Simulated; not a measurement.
The calculation used DFT PBE, scalar-relativistic, plane waves, PAW. All cells share a 420 eV cutoff and Γ-centred k meshes spaced at most about 0.3 Å⁻¹ (about 0.25 or finer for metals, 2π included). No spin polarisation in the final relaxations.

Temperature and zero-point effects are left out.

Two relaxed structures of HfAl₃N₄:

A.

```
Hf Al N
1.0
     3.01474    0.00000    0.00000
     0.00000    3.01474    0.00000
     0.00000    0.00000    8.46979
Hf Al N
1 3 4
Direct
  0.50000 0.50000 0.50000
  0.00000 0.00000 0.76556
  0.50000 0.50000 0.00000
  0.00000 0.00000 0.23444
  0.00000 0.00000 0.00000
  0.50000 0.50000 0.23191
  0.00000 0.00000 0.50000
  0.50000 0.50000 0.76809
```

B.

```
Hf Al N
1.0
     3.22957    0.00000    0.00000
     0.00000    3.22957    0.00000
     0.00000    0.00000    9.04311
Hf Al N
1 3 4
Direct
  0.00000 0.00000 0.50000
  0.00000 0.00000 0.00000
  0.50000 0.50000 0.23409
  0.50000 0.50000 0.76591
  0.50000 0.00000 0.11677
  0.00000 0.50000 0.35288
  0.50000 0.00000 0.64712
  0.00000 0.50000 0.88323
```

Question: Which is lower in energy, and by how much?

Answer: B is lower, by 84 meV/atom. A has Hf and Al ordered on rock salt sites, space group P4/mmm (No. 123), 9.6 Å³/atom and no gap on its mesh; B has Hf and Al ordered on zinc blende sites, space group P-4m2 (No. 115), 11.8 Å³/atom and no gap. Counting N atoms around Al and Hf (those within 1.25 times the shortest such distance or 1.15 times the sum of covalent radii), A has Hf 6, Al 6 and B has Hf 4, Al 4. The lower one is the more open, so pressure narrows the difference. Both come from invented guesses.

Spin–orbit coupling, which can matter for Hf, is left out. Cells relaxed within their symmetry can be saddle points.

Cost: of two of the runs behind this (PBE cell relaxation; inputs of 8 atoms), the shorter took 99 s of wall time and the longer 1.8 min, on one thread of Intel Xeon Platinum 8259CL (Skylake/Cascade Lake). Launch command: `dft run input.yaml --threads 1 --pin off --max-ram 2560MiB --backend cpu --events-out ev --progress --plain --runs-dir out`. The hosts were shared, so the times are rough. The program was a development build.
